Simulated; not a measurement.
All numbers below come from DFT PBE, scalar-relativistic, plane waves, PAW. Cutoff 420 eV, Γ-centred meshes of about 0.25 Å⁻¹ or finer for metals and 0.3 Å⁻¹ for insulators (2π included), Gaussian smearing. No spin polarisation.

These are static total energies at zero pressure.

Two relaxed structures of Li2Rh3:

A.

```cif
data_structure
_symmetry_space_group_name_H-M 'R-3m:H'
_symmetry_Int_Tables_number 166
_cell_length_a 4.1739
_cell_length_b 4.1739
_cell_length_c 12.7351
_cell_angle_alpha 90.000
_cell_angle_beta 90.000
_cell_angle_gamma 120.000
_cell_volume 192.14
loop_
_atom_site_label
_atom_site_type_symbol
_atom_site_symmetry_multiplicity
_atom_site_Wyckoff_symbol
_atom_site_fract_x
_atom_site_fract_y
_atom_site_fract_z
_atom_site_occupancy
Li1 Li 6 c 0.33333 0.66667 0.76233 1
Rh1 Rh 3 b 0.66667 0.33333 0.83333 1
Rh2 Rh 6 c 0.33333 0.66667 0.96026 1
```

B.

```cif
data_structure
_symmetry_space_group_name_H-M 'Cmcm'
_symmetry_Int_Tables_number 63
_cell_length_a 12.7581
_cell_length_b 4.7663
_cell_length_c 4.4601
_cell_angle_alpha 90.000
_cell_angle_beta 90.000
_cell_angle_gamma 90.000
_cell_volume 271.21
loop_
_atom_site_label
_atom_site_type_symbol
_atom_site_symmetry_multiplicity
_atom_site_Wyckoff_symbol
_atom_site_fract_x
_atom_site_fract_y
_atom_site_fract_z
_atom_site_occupancy
Li1 Li 8 g 0.59818 0.64743 0.25000 1
Rh1 Rh 4 c 0.00000 0.62456 0.25000 1
Rh2 Rh 8 g 0.70249 0.15406 0.25000 1
```

Question: Which would you expect to be lower, and how large is the difference?

Answer: B is lower, by 9 meV/atom. A has space group R-3m (No. 166), 12.8 Å³/atom and no gap on its mesh; B has space group Cmcm (No. 63), 13.6 Å³/atom and no gap. Counting all near atoms (those within 1.25 times the shortest distance at each site; a plus sign parts nearer from farther groups), A has Li 8+6, Rh 8+6 and B has Li 12, Rh 12. The lower one is the more open, so pressure narrows the difference. In A, Li has 1 Li at 2.44 Å, 7 Rh at 2.51–2.57 Å, 3 Rh at 2.96 Å and 3 Li at 3.01 Å; Rh on a site of symmetry -3m is surrounded by 6 Li at 2.57 Å, 2 Rh at 2.63 Å and 6 Rh at 2.90 Å; around Rh on a site of symmetry 3m lie 4 Li at 2.51–2.52 Å, 4 Rh at 2.61–2.63 Å, 3 Rh at 2.90 Å and 3 Li at 2.96 Å. In B, Li is surrounded by 3 Li at 2.51–2.64 Å and 9 Rh at 2.54–2.79 Å; around Rh on a site of symmetry m2m lie 4 Rh at 2.53–2.59 Å, 2 Li at 2.60 Å and 6 Li at 2.78–2.79 Å; Rh on a site of symmetry m has 1 Li at 2.54 Å, 7 Rh at 2.59–2.70 Å and 4 Li at 2.70–2.76 Å. Both come from trial cells of a structure search, whose lowest cell (I4/mmm, 14.3 Å³/atom) lies 12 meV/atom below the lower of the two.

For metals, differences of a few meV/atom aren't resolved. Trial moments fell under 0.15 μB along the way in R-3m and Cmcm; another start might hold them. Cells relaxed within their symmetry can be saddle points. Some structure types and database cells were kept out of the candidates from the start, so a known form may be missing.

Wall time of the runs with 5 to 10 atoms in the input, where recorded: PBE single point (2 runs), 17 to 70 s each; PBE cell relaxation (3 runs), 66 s to 4.9 min each. They ran on one thread of Arm Neoverse V1. Launch command: `dft run input.yaml --threads 1 --pin off --max-ram 2560MiB --backend cpu --events-out ev --progress --plain --runs-dir out`. This isn't a like-for-like benchmark. The hosts were shared with other jobs. The program was a development build.
